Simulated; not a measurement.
Method: DFT PBE, scalar-relativistic, plane waves, PAW. All cells share a 420 eV cutoff and Γ-centred k meshes spaced at most about 0.3 Å⁻¹ (2π included). No spin polarisation.

Temperature and zero-point effects are left out.

Compare these two cells of Sn3GeO4, each relaxed at this level.

A.

```xyz
8
Lattice="3.8106 0.0000 0.0000 0.0000 3.8106 0.0000 0.0000 0.0000 9.8979" Properties=species:S:1:pos:R:3 pbc="T T T"
Sn    1.9053    1.9053    1.2303
Sn    1.9053    1.9053    6.0300
Sn    0.0000    0.0000    8.7670
Ge    0.0000    0.0000    3.8781
O     0.0000    1.9053    0.0447
O     0.0000    1.9053    4.8494
O     1.9053    0.0000    0.0447
O     1.9053    0.0000    4.8494
```

B.

```xyz
8
Lattice="5.3823 0.0000 0.0000 0.0000 5.3823 0.0000 0.0000 0.0000 4.9673" Properties=species:S:1:pos:R:3 pbc="T T T"
Sn    0.0000    2.6912    1.1574
Sn    2.6912    0.0000    1.1574
Sn    2.6912    2.6912    3.7595
Ge    0.0000    0.0000    3.9671
O     4.0617    1.3206    4.9406
O     1.3206    4.0617    4.9406
O     4.0617    4.0617    4.9406
O     1.3206    1.3206    4.9406
```

**Question.** Which placement of the atoms is lower in energy, and by how much?

**Answer.** B is lower, by 6 meV/atom. The two share one framework of sites and differ in which element sits where. A has space group P4mm (No. 99), 18.0 Å³/atom and a gap of 0.80 eV on its mesh; B has space group P4mm (No. 99), 18.0 Å³/atom and a gap of 0.72 eV. Counting O atoms around Ge and Sn (those within 1.25 times the shortest such distance or 1.15 times the sum of covalent radii), A and B both have Sn 4, Ge 4. In A, Sn on its first site has 4 O at 2.24 Å; Ge has 4 O at 2.14 Å; around O on its first site lie 4 Sn at 2.24 Å and 4 O at 2.69 Å; 3 more sites not described. In B, Sn on a site of symmetry 2mm has 4 O at 2.24 Å; around Ge lie 4 O at 2.11 Å; O is surrounded by 1 Ge at 2.11 Å, 3 Sn at 2.24–2.27 Å and 4 O at 2.64–2.74 Å; 1 more site not described. Both come from invented guesses. Shaken at random and relaxed again, B falls into a cell with space group Cm (No. 8), 8 meV/atom lower and the lowest form computed, so it is a saddle point or a shallow minimum.

No dispersion correction is applied, so the spacing and binding between layers, chains or molecules are poorly described (P4mm at 18.0 Å³/atom), and this can change margins and order among such cells. Kohn–Sham gaps at this level usually fall short of measured ones. Cells without such a test can be saddle points.
